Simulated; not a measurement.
Structure optimisation: silicon, omega (AlB2-type)

Level of theory: DFT, BLYP, plane waves (420 eV) with PAW, scalar-relativistic. The PAW files were generated under PBE, with cores re-solved for the functional.

k-point mesh 8×8×12, Fermi-Dirac smearing 0.1 eV, no spin polarisation. Cell and atoms relax.

Starting structure:

```
Si
1.0
     4.39430    0.00000    0.00000
    -2.19715    3.80557    0.00000
     0.00000    0.00000    2.69371
Si
3
Direct
  0.00000 0.00000 0.00000
  0.33333 0.66667 0.50000
  0.66667 0.33333 0.50000
```

Question: What cell does the relaxation end in?

Answer: P6/mmm with a = 4.705 Å, c = 2.605 Å (c/a = 0.554); 16.65 Å³ per atom against 15.02 at the start (10.9 %).

Question: How much energy does the relaxation gain?

Answer: 58.8 meV per atom.

Run time: the BLYP relaxation behind this (3 atoms in its input) took 12 s on 2 threads (processor not recorded). The program was a development build.
